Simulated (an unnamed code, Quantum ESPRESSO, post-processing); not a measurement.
# Thickness dependence of 2H-MoS2, part 5 of 7

Wanted: polarisability and band edges of 2H-MoS2, layer by layer.

Quantum ESPRESSO 7.5; plane-wave DFT, PBE, GBRV ultrasoft pseudopotentials; geometry by the unnamed code with PAW datasets.

So far. Step 7 (Bands along a path, 1 layer: no field): Along this path the valence top lies at Γ and the conduction bottom at K. The valence levels at Γ and K lie only 0.02 eV apart, so strain, functional or spin-orbit coupling can change their order; in real monolayers of this family spin-orbit coupling lifts K. Step 13 (Electrostatic potential, 2 layers): The slope in the vacuum is 0.100 eV/Å for an applied 0.10 V/Å, as it should be.

## Step 14: Bands along a path, 2 layers: no field

Input file n2.f0.bands.in:

```
&control
  prefix = 'n2.f0.bands'
  outdir = './out'
  pseudo_dir = './pseudo'
  calculation = 'bands'
  tefield = .true.
  dipfield = .true.
/
&system
  ibrav = 0
  nat = 6
  ntyp = 2
  ecutwfc = 40
  ecutrho = 200
  occupations = 'smearing'
  smearing = 'fd'
  degauss = 0.004
  edir = 3
  emaxpos = 0.97
  eopreg = 0.04
  eamp = 0.0
  nbnd = 30
/
&electrons
  conv_thr = 1e-07
  mixing_beta = 0.4
  electron_maxstep = 120
  mixing_mode = 'local-TF'
/
ATOMIC_SPECIES
  S   32.0600  s_pbe_v1.4.uspp.F.UPF
  Mo  95.9500  mo_pbe_v1.uspp.F.UPF
CELL_PARAMETERS angstrom
  3.15168927503616 0.00000000000000 -0.00000000000000
  -1.57584463751808 2.72944297701627 0.00000000000000
  -0.00000000000000 0.00000000000000 26.82519547600000
ATOMIC_POSITIONS crystal
  S   0.333333333333 0.666666666667 0.328838143044
  Mo  0.000000000000 -0.000000000000 0.387276928276
  S   0.333333333333 0.666666666667 0.445643395770
  S   -0.000000000000 -0.000000000000 0.554356603972
  Mo  0.333333333333 0.666666666667 0.612723072623
  S   -0.000000000000 -0.000000000000 0.671161856314
K_POINTS crystal_b
4
  0.0000000000 0.0000000000 0.0000000000 12
  0.5000000000 0.0000000000 0.0000000000 12
  0.3333333333 0.3333333333 0.0000000000 12
  0.0000000000 0.0000000000 0.0000000000 1
```

Started as:

```bash
cp -r out/n2.f0.save out/n2.f0.bands.save
cp out/n2.f0.xml out/n2.f0.bands.xml
OMP_NUM_THREADS=1 mpirun -n 4 pw.x -nk 4 -in n2.f0.bands.in > n2.f0.bands.out
```

The log of the run:

```text
[banner, memory and clock lines left out]
Program PWSCF v.7.5 starts

          URL

     Presently no symmetry can be used with electric field

     Atomic positions and unit cell read from directory:
     ./out/n2.f0.bands.save/

     G-vector sticks info

     bravais-lattice index     =            0
     lattice parameter (alat)  =       5.9558  a.u.
     unit-cell volume          =    1557.2449 (a.u.)^3
     number of atoms/cell      =            6
     number of atomic types    =            2
     number of electrons       =        52.00
     number of Kohn-Sham states=           30
     kinetic-energy cutoff     =      40.0000  Ry
     charge density cutoff     =     200.0000  Ry
     Exchange-correlation= SLA  PW   PBE  PBE
                           (   1   4   3   4   0   0   0)

     celldm(1)=   5.955830  celldm(2)=   0.000000  celldm(3)=   0.000000
     celldm(4)=   0.000000  celldm(5)=   0.000000  celldm(6)=   0.000000

     crystal axes: (cart. coord. in units of alat)
               a(1) = (   1.000000   0.000000  -0.000000 )
               a(2) = (  -0.500000   0.866025   0.000000 )
               a(3) = (  -0.000000   0.000000   8.511371 )

     reciprocal axes: (cart. coord. in units 2 pi/alat)
               b(1) = (  1.000000  0.577350  0.000000 )
               b(2) = ( -0.000000  1.154701 -0.000000 )
               b(3) = (  0.000000  0.000000  0.117490 )

     PseudoPot. # 1 for S  read from file:
     ./pseudo/s_pbe_v1.4.uspp.F.UPF
     Pseudo is Ultrasoft + core correction, Zval =  6.0
     Generated by new atomic code, or converted to UPF format
     Using radial grid of  907 points,  6 beta functions with:
                l(1) =   0
                l(2) =   0
                l(3) =   1
                l(4) =   1
                l(5) =   2
                l(6) =   2
     Q(r) pseudized with  8 coefficients,  rinner =    1.300   1.300   1.300
                                                       1.300   1.300

     PseudoPot. # 2 for Mo read from file:
     ./pseudo/mo_pbe_v1.uspp.F.UPF
     Pseudo is Ultrasoft + core correction, Zval = 14.0
     Generated by new atomic code, or converted to UPF format
     Using radial grid of  889 points,  6 beta functions with:
                l(1) =   0
                l(2) =   0
                l(3) =   1
                l(4) =   1
                l(5) =   2
                l(6) =   2
     Q(r) pseudized with  6 coefficients,  rinner =    1.000   1.000   1.000
                                                       1.000   1.000

     atomic species   valence    mass     pseudopotential
     S                 6.00    32.06000     S ( 1.00)
     Mo               14.00    95.95000     Mo( 1.00)

     No symmetry found

   Cartesian axes

     site n.     atom                  positions (alat units)
         1        S      tau(   1) = (  -0.0000000   0.5773503   2.7988633  )
         2        Mo     tau(   2) = (   0.0000000   0.0000000   3.2962575  )
         3        S      tau(   3) = (  -0.0000000   0.5773503   3.7930361  )
         4        S      tau(   4) = (   0.0000000   0.0000000   4.7183345  )
         5        Mo     tau(   5) = (  -0.0000000   0.5773503   5.2151132  )
         6        S      tau(   6) = (   0.0000000   0.0000000   5.7125073  )

     number of k points=    37  Fermi-Dirac smearing, width (Ry)=  0.0040
                       cart. coord. in units 2pi/alat
        k(    1) = (   0.0000000   0.0000000   0.0000000), wk =   0.0540541
        k(    2) = (   0.0416667   0.0240563   0.0000000), wk =   0.0540541
        k(    3) = (   0.0833333   0.0481125   0.0000000), wk =   0.0540541
        k(    4) = (   0.1250000   0.0721688   0.0000000), wk =   0.0540541
        k(    5) = (   0.1666667   0.0962250   0.0000000), wk =   0.0540541
        k(    6) = (   0.2083333   0.1202813   0.0000000), wk =   0.0540541
        k(    7) = (   0.2500000   0.1443376   0.0000000), wk =   0.0540541
        k(    8) = (   0.2916667   0.1683938   0.0000000), wk =   0.0540541
        k(    9) = (   0.3333333   0.1924501   0.0000000), wk =   0.0540541
        k(   10) = (   0.3750000   0.2165064   0.0000000), wk =   0.0540541
        k(   11) = (   0.4166667   0.2405626   0.0000000), wk =   0.0540541
        k(   12) = (   0.4583333   0.2646189   0.0000000), wk =   0.0540541
        k(   13) = (   0.5000000   0.2886751   0.0000000), wk =   0.0540541
        k(   14) = (   0.4861111   0.3127314   0.0000000), wk =   0.0540541
        k(   15) = (   0.4722222   0.3367877   0.0000000), wk =   0.0540541
        k(   16) = (   0.4583333   0.3608439   0.0000000), wk =   0.0540541
        k(   17) = (   0.4444444   0.3849002   0.0000000), wk =   0.0540541
        k(   18) = (   0.4305556   0.4089564   0.0000000), wk =   0.0540541
        k(   19) = (   0.4166667   0.4330127   0.0000000), wk =   0.0540541
        k(   20) = (   0.4027778   0.4570690   0.0000000), wk =   0.0540541
        k(   21) = (   0.3888889   0.4811252   0.0000000), wk =   0.0540541
        k(   22) = (   0.3750000   0.5051815   0.0000000), wk =   0.0540541
        k(   23) = (   0.3611111   0.5292377   0.0000000), wk =   0.0540541
        k(   24) = (   0.3472222   0.5532940   0.0000000), wk =   0.0540541
        k(   25) = (   0.3333333   0.5773503   0.0000000), wk =   0.0540541
        k(   26) = (   0.3055556   0.5292377   0.0000000), wk =   0.0540541
        k(   27) = (   0.2777778   0.4811252   0.0000000), wk =   0.0540541
        k(   28) = (   0.2500000   0.4330127   0.0000000), wk =   0.0540541
        k(   29) = (   0.2222222   0.3849002   0.0000000), wk =   0.0540541
        k(   30) = (   0.1944444   0.3367877   0.0000000), wk =   0.0540541
        k(   31) = (   0.1666667   0.2886751   0.0000000), wk =   0.0540541
        k(   32) = (   0.1388889   0.2405626   0.0000000), wk =   0.0540541
        k(   33) = (   0.1111111   0.1924501   0.0000000), wk =   0.0540541
        k(   34) = (   0.0833333   0.1443376   0.0000000), wk =   0.0540541
        k(   35) = (   0.0555556   0.0962250   0.0000000), wk =   0.0540541
        k(   36) = (   0.0277778   0.0481125   0.0000000), wk =   0.0540541
        k(   37) = (   0.0000000   0.0000000   0.0000000), wk =   0.0540541

     Dense  grid:    74683 G-vectors     FFT dimensions: (  27,  27, 240)

     Smooth grid:    52963 G-vectors     FFT dimensions: (  24,  24, 216)

     The potential is recalculated from file :
     ./out/n2.f0.bands.save/charge-density

     negative rho (up, down):  3.367E-03 0.000E+00

     Adding external electric field

     Computed dipole along edir(3) :
        Dipole                0.0000 Ry au,          0.0001 Debye
        Dipole field          0.0000 Ry au,

[...]
0.9685   1.0484   3.9623   3.9803   4.3989   4.5581

          k = 0.4722 0.3368 0.0000 (  6674 PWs)   bands (ev):

   -59.1978 -59.1977 -33.5582 -33.5581 -33.3096 -33.3095 -33.2556 -33.2555
   -10.6551 -10.5699 -10.4821 -10.4391  -4.3231  -4.1276  -3.4344  -3.2903
    -2.6649  -2.3025  -1.5681  -1.5660  -0.4302  -0.2381   0.3356   0.4627
     1.0479   1.1357   3.9720   3.9816   4.4070   4.5753

          k = 0.4583 0.3608 0.0000 (  6688 PWs)   bands (ev):

   -59.1974 -59.1973 -33.5535 -33.5533 -33.3089 -33.3087 -33.2652 -33.2651
   -10.6348 -10.5515 -10.4688 -10.4278  -4.2655  -4.0724  -3.4517  -3.3418
    -2.6542  -2.2933  -1.6068  -1.5491  -0.4356  -0.2149   0.0837   0.2210
     1.1123   1.2072   3.9549   3.9976   4.4305   4.6050

          k = 0.4444 0.3849 0.0000 (  6688 PWs)   bands (ev):

   -59.1969 -59.1968 -33.5469 -33.5468 -33.3079 -33.3078 -33.2781 -33.2780
   -10.6077 -10.5269 -10.4511 -10.4128  -4.1862  -3.9966  -3.4795  -3.4101
    -2.6386  -2.2802  -1.6426  -1.5248  -0.4520  -0.2040  -0.1958  -0.0445
     1.1624   1.2639   3.9251   3.9915   4.4812   4.6483

          k = 0.4306 0.4090 0.0000 (  6688 PWs)   bands (ev):

   -59.1963 -59.1962 -33.5386 -33.5385 -33.3067 -33.3066 -33.2939 -33.2938
   -10.5749 -10.4976 -10.4298 -10.3951  -4.0865  -3.9021  -3.5190  -3.4906
    -2.6171  -2.2640  -1.6663  -1.4946  -0.5569  -0.4142  -0.3687  -0.1677
     1.2057   1.3126   3.8795   3.9529   4.5608   4.7051

          k = 0.4167 0.4330 0.0000 (  6692 PWs)   bands (ev):

   -59.1957 -59.1955 -33.5288 -33.5286 -33.3120 -33.3119 -33.3054 -33.3053
   -10.5380 -10.4651 -10.4060 -10.3759  -3.9690  -3.7909  -3.5766  -3.5699
    -2.5889  -2.2468  -1.6728  -1.4642  -0.8432  -0.6699  -0.4642  -0.1818
     1.2498   1.3598   3.8169   3.8844   4.6497   4.7737

          k = 0.4028 0.4571 0.0000 (  6714 PWs)   bands (ev):

   -59.1950 -59.1948 -33.5175 -33.5173 -33.3318 -33.3317 -33.3041 -33.3040
   -10.4988 -10.4315 -10.3810 -10.3564  -3.8421  -3.6669  -3.6555  -3.6281
    -2.5540  -2.2326  -1.6623  -1.4570  -1.1227  -0.9751  -0.5006  -0.2094
     1.3003   1.4109   3.7391   3.7941   4.6493   4.8503

          k = 0.3889 0.4811 0.0000 (  6712 PWs)   bands (ev):

   -59.1943 -59.1942 -33.5050 -33.5049 -33.3524 -33.3523 -33.3028 -33.3027
   -10.4593 -10.3991 -10.3564 -10.3380  -3.7887  -3.6915  -3.6408  -3.5307
    -2.5141  -2.2298  -1.6445  -1.5762  -1.2630  -1.2602  -0.5386  -0.2550
     1.3592   1.4680   3.6505   3.6913   4.5414   4.9266

          k = 0.3750 0.5052 0.0000 (  6702 PWs)   bands (ev):

   -59.1937 -59.1936 -33.4917 -33.4916 -33.3730 -33.3729 -33.3016 -33.3015
   -10.4219 -10.3710 -10.3338 -10.3219  -3.8449  -3.7497  -3.4938  -3.3920
    -2.4734  -2.2588  -1.7946  -1.6817  -1.4512  -1.2693  -0.5724  -0.3168
     1.4239   1.5298   3.5592   3.5869   4.4434   4.9708

          k = 0.3611 0.5292 0.0000 (  6704 PWs)   bands (ev):

   -59.1932 -59.1931 -33.4783 -33.4782 -33.3923 -33.3922 -33.3007 -33.3005
   -10.3889 -10.3505 -10.3152 -10.3090  -3.8991  -3.7978  -3.3282  -3.2592
    -2.4412  -2.3609  -1.9472  -1.8499  -1.4539  -1.2657  -0.5901  -0.3899
     1.4867   1.5899   3.4766   3.4935   4.3744   4.9496

          k = 0.3472 0.5533 0.0000 (  6722 PWs)   bands (ev):

   -59.1929 -59.1928 -33.4665 -33.4663 -33.4080 -33.4079 -33.3001 -33.2999
   -10.3627 -10.3414 -10.3024 -10.3002  -3.9351  -3.8301  -3.1753  -3.1513
    -2.5187  -2.4340  -2.0059  -1.9883  -1.3973  -1.2852  -0.5791  -0.4665
     1.5348   1.6365   3.4176   3.4260   4.3354   4.9276

          k = 0.3333 0.5774 0.0000 (  6732 PWs)   bands (ev):

   -59.1928 -59.1927 -33.4611 -33.4610 -33.4148 -33.4147 -33.2998 -33.2997
   -10.3457 -10.3457 -10.2973 -10.2972  -3.9478  -3.8417  -3.1031  -3.1029
    -2.6052  -2.4444  -2.0247  -2.0246  -1.3335  -1.3335  -0.5352  -0.5351
     1.5537   1.6550   3.3982   3.3983   4.3235   4.9209

          k = 0.3056 0.5292 0.0000 (  6722 PWs)   bands (ev):

   -59.1933 -59.1932 -33.4748 -33.4747 -33.3947 -33.3946 -33.3009 -33.3007
   -10.3989 -10.3540 -10.3190 -10.3098  -3.8931  -3.7897  -3.3189  -3.2349
    -2.3461  -2.3396  -2.0436  -1.8918  -1.4800  -1.2590  -0.5790  -0.3721
     1.4729   1.5720   3.4753   3.5087   4.3579   4.9315

          k = 0.2778 0.4811 0.0000 (  6700 PWs)   bands (ev):

   -59.1951 -59.1949 -33.4879 -33.4877 -33.3610 -33.3609 -33.3043 -33.3042
   -10.5196 -10.4425 -10.3824 -10.3453  -3.7335  -3.6265  -3.5456  -3.4285
    -2.1878  -2.0997  -1.9108  -1.6408  -1.6079  -1.2938  -0.4351  -0.1606
     1.2786   1.3646   3.6290   3.7560   4.4138   4.8102

          k = 0.2500 0.4330 0.0000 (  6706 PWs)   bands (ev):

   -59.1981 -59.1980 -33.4869 -33.4868 -33.3259 -33.3258 -33.3103 -33.3102
   -10.7125 -10.6089 -10.4818 -10.4093  -3.6967  -3.5259  -3.4191  -3.3489
    -2.1764  -2.0903  -1.7758  -1.4743  -1.3959  -1.2155  -0.1822   0.0576
     1.0719   1.1326   3.6625   3.9854   4.4025   4.5680

          k = 0.2222 0.3849 0.0000 (  6668 PWs)   bands (ev):

   -59.2025 -59.2023 -33.4698 -33.4697 -33.3189 -33.3187 -33.2920 -33.2918
   -10.9671 -10.8406 -10.6070 -10.4984  -3.6990  -3.4999  -3.0500  -2.9763
    -2.2583  -2.0712  -1.8446  -1.4903  -0.9652  -0.9030   0.0993   0.2549
     0.9173   0.9467   3.5126   4.0016   4.3129   4.3533

          k = 0.1944 0.3368 0.0000 (  6650 PWs)   bands (ev):

   -59.2079 -59.2078 -33.4374 -33.4372 -33.3295 -33.3294 -33.2605 -33.2604
   -11.2616 -11.1168 -10.7472 -10.6042  -3.6449  -3.3803  -2.6346  -2.5364
    -2.2941  -2.1071  -1.8751  -1.4843  -0.5823  -0.5773   0.3677   0.4119
     0.8272   0.8283   3.3529   3.8219   4.1941   4.3024

          k = 0.1667 0.2887 0.0000 (  6642 PWs)   bands (ev):

   -59.2141 -59.2140 -33.3924 -33.3923 -33.3417 -33.3416 -33.2324 -33.2323
   -11.5707 -11.4125 -10.8917 -10.7171  -3.6208  -3.2356  -2.3797  -2.2343
    -2.1338  -1.9804  -1.7422  -1.3978  -0.3390  -0.3368   0.5154   0.5984
     0.8027   0.8186   3.3234   3.7487   4.0869   4.2361

          k = 0.1389 0.2406 0.0000 (  6632 PWs)   bands (ev):

   -59.2206 -59.2205 -33.3545 -33.3543 -33.3394 -33.3393 -33.2083 -33.2081
   -11.8710 -11.7036 -11.0308 -10.8283  -3.7084  -3.1921  -2.2019  -2.1543
    -1.9125  -1.5572  -1.3415  -1.1678  -0.3217  -0.3057   0.5543   0.7645
     0.9393   0.9662   3.4419   3.8236   4.0576   4.1468

          k = 0.1111 0.1925 0.0000 (  6624 PWs)   bands (ev):

   -59.2269 -59.2268 -33.3668 -33.3667 -33.2840 -33.2839 -33.1884 -33.1883
   -12.1426 -11.9694 -11.1562 -10.9301  -3.8905  -3.3089  -1.9191  -1.9177
    -1.6907  -1.2041  -0.8619  -0.7816  -0.4676  -0.4524   0.5305   0.8433
     1.1223   1.2945   3.6676   3.9668   4.1019   4.1466

          k = 0.0833 0.1443 0.0000 (  6596 PWs)   bands (ev):

   -59.2325 -59.2324 -33.3778 -33.3776 -33.2323 -33.2322 -33.1730 -33.1728
   -12.3698 -12.1933 -11.2610 -11.0160  -4.0968  -3.4940  -1.5936  -1.5846
    -1.4311  -0.8645  -0.6632  -0.6475  -0.4270  -0.3810   0.4572   0.8380
     1.2603   1.6400   3.9713   4.1204   4.1479   4.3066

          k = 0.0556 0.0962 0.0000 (  6582 PWs)   bands (ev):

   -59.2369 -59.2368 -33.3864 -33.3862 -33.1902 -33.1901 -33.1620 -33.1618
   -12.5406 -12.3623 -11.3397 -11.0811  -4.2739  -3.6650  -1.2803  -1.2700
    -1.1565  -0.8259  -0.8151  -0.5003  -0.1080  -0.0720   0.3486   0.7388
     1.3272   1.9120   4.2610   4.2850   4.3165   4.4239

          k = 0.0278 0.0481 0.0000 (  6576 PWs)   bands (ev):

   -59.2397 -59.2396 -33.3918 -33.3917 -33.1628 -33.1626 -33.1554 -33.1553
   -12.6466 -12.4675 -11.3885 -11.1216  -4.3910  -3.7807  -1.0537  -1.0443
    -0.9338  -0.9242  -0.9201  -0.1296   0.0820   0.1133   0.2318   0.5434
     1.3473   2.0707   4.3911   4.3946   4.4854   4.5194

          k = 0.0000 0.0000 0.0000 (  6517 PWs)   bands (ev):

   -59.2406 -59.2405 -33.3937 -33.3936 -33.1532 -33.1532 -33.1531 -33.1531
   -12.6824 -12.5032 -11.4050 -11.1354  -4.4317  -3.8212  -0.9706  -0.9706
    -0.9618  -0.9618  -0.8183   0.1437   0.1437   0.1739   0.1739   0.3318
     1.3500   2.1201   4.4310   4.4310   4.4550   4.4550

     XML data file, pseudopotentials, collected wavefunctions

```

Hardware: 4 MPI ranks of Arm Neoverse V1, shared host.

Read from the output:

| Item | Value |
| --- | --- |
| dipole along the normal | 2.08e-5 e·Å |
| valence top, on the run's zero | 2.120 eV |
| conduction bottom, on the run's zero | 3.323 eV |
| gap by band count | 1.203 eV |

Band numbers count within the set of bands kept for display. The electronic bands at the labelled points (eV, zero at the highest filled level of the SCF mesh; v1 is the highest filled band, c1 the lowest empty one):

```csv
point,v4,v3,v2,v1,c1,c2,c3,c4
Γ,-1.95,-1.79,-0.77,0.00,2.31,2.31,2.34,2.34
halfway,-2.04,-1.68,-1.30,-1.22,1.52,1.83,1.91,1.97
M,-1.49,-1.36,-1.20,-1.13,1.83,1.86,2.28,2.43
halfway,-2.58,-2.30,-0.87,-0.76,1.70,1.76,2.53,2.65
K,-2.65,-2.65,-0.57,-0.46,1.28,1.28,2.20,2.80
halfway,-1.60,-1.52,-1.32,-1.30,1.20,1.63,1.97,2.12
Γ,-1.95,-1.79,-0.77,0.00,2.31,2.31,2.34,2.34
```

Along this path the valence top lies at Γ and the conduction bottom between K and Γ.

## Step 15: Polarisability from the dipole between 0 and 0.1 V/A, 2 layers

Numbers from this step:

- polarisability a cell: 7.057 Å³
- sheet polarisability 4πα/A: 10.31 Å

The change of the potential energy, second field less first by z:

```csv
z (Å),"change of the potential energy, second field less first (eV)"
0,-0.412
1,-0.724
2,-0.624
3,-0.524
4,-0.424
5,-0.325
6,-0.225
7,-0.131
8,-0.0654
9,-0.0478
10,-0.0448
11,-0.0399
12,-0.0364
13,-0.0166
14,0.0223
15,0.0378
16,0.0412
17,0.0467
18,0.0506
19,0.0745
20,0.149
21,0.245
22,0.345
23,0.445
24,0.545
25,0.645
26,0.723
```

(Part 5 of 7 ends here.)

[Logs are printed without paths, hosts, clocks, repeated set-up lines and the standing remarks that a program may print on its own settings, such as how far it seeks lower states.]

[Hosts, paths, dates, database ids (printed as entryN), source tags and the programs' standing remarks are cut or masked in the printed files.]

[Maps of the electrostatic potential energy from the unnamed code leave out the sawtooth potential of an applied field or a dipole correction, so their vacuum need not be flat; planar profiles and work functions include it.]
